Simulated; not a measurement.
## What settings do to one calculation: Si started on an As site next to an As vacancy in wurtzite AlAs, 15 atoms, charge 0

unnamed code (PAW, plane waves), atoms fixed. The base input:

```yaml
crystal:
  lattice:
    - [8.008190, 0.000000, 0.000000]
    - [0.000001, 6.935296, 0.000000]
    - [0.000000, 0.000000, 6.578885]
  atoms:
    - { symbol: Al, position: [0.997827, 0.333112, 0.001105] }
    - { symbol: Al, position: [0.500732, 0.336556, 0.004085] }
    - { symbol: Al, position: [0.246095, 0.834472, 0.003042] }
    - { symbol: Al, position: [0.748317, 0.830325, 0.001071] }
    - { symbol: Al, position: [0.252283, 0.169344, 0.498853] }
    - { symbol: Al, position: [0.001821, 0.668464, 0.497526] }
    - { symbol: Al, position: [0.753427, 0.161299, 0.502063] }
    - { symbol: Al, position: [0.503275, 0.664274, 0.491832] }
    - { symbol: Si, position: [0.499791, 0.338378, 0.377659] }
    - { symbol: As, position: [0.254174, 0.829650, 0.376851] }
    - { symbol: As, position: [0.753865, 0.832034, 0.372417] }
    - { symbol: As, position: [0.250706, 0.166677, 0.878191] }
    - { symbol: As, position: [0.002793, 0.665260, 0.875716] }
    - { symbol: As, position: [0.748304, 0.165671, 0.872730] }
    - { symbol: As, position: [0.501413, 0.663778, 0.876008] }
kpoints:
  mp_grid: { grid: [2, 2, 2], shift: [0.5, 0.5, 0.5] }
hamiltonian:
  xc: pbesol
scf:
  occupations: { method: fermi_dirac, width: 0.01 }
output:
  forces: true
  eigenvalues: true
  stress: true
  populations: true
```

Command:

```sh
dft run in.yaml --threads 8 --pin off --max-ram 13300MiB --runs-dir r --events-out ev --progress --plain
```

It converged in 8 iterations and 1.2 s of wall time on 8 threads of an EPYC 9R45 processor, on a host shared with other runs; peak host memory 0.87 GiB; largest force component 0.68 eV/Å, pressure -1.21 GPa. The cutoff was the default, 420 eV. The base isn't a converged reference: it has few k points, and its atoms are unrelaxed. Each run below changes the keys shown and caps the iterations.

```csv
run,changed,ending,iterations,free energy less the base (meV per atom),rms change of forces (eV/Å),change of pressure (GPa),"wall time (s, shared host)"
1,"max_iter 9, n_extra_bands 4, ecutrho_ratio 2",converged,8,0.0,0.000,0.00,0.9 CPU
2,"xc lda, max_iter 80",converged,7,other zero,0.067,-1.43,0.9 CPU
3,"mixing algorithm anderson, max_iter 80",converged,8,0.0,0.000,0.00,1.3 CPU
4,"occupations tetrahedron, max_iter 80",converged,8,0.0,0.000,0.00,1 CPU
5,"initial_magnetization 4, accuracy high, max_iter 90",converged,16,0.0,0.000,0.00,3.3 CPU
6,"max_iter 100, total_charge 1",converged,11,other zero,0.331,1.13,1.2 CPU
7,"xc r2scan, max_iter 90",converged,8,other zero,0.068,0.19,3.2 CPU
8,"width 0.2 eV, max_iter 2, ecutrho_ratio 1",not converged,–,–,–,–,–
```

«Other zero»: another functional, charge or dispersion term moves the zero of energy, so the difference says nothing of accuracy.

Which changes leave the result alone, and which of the same physical model moves the forces most?

The forces move by under 0.002 eV/Å in runs 1, 3, 4, 5. Among the runs with the same functional, charge and dispersion term, none moves them by over 0.01 eV/Å.

Why did some runs give no result?

- run 8: did not converge after 2 iterations: dr2 = 2.04e-2 (threshold 1.00e-7), under the density mixer `msr1`, which `scf.mixing.algorithm: auto` chose by the deck's other keys (type `scf.mixing.algorithm: msr1` to keep it);
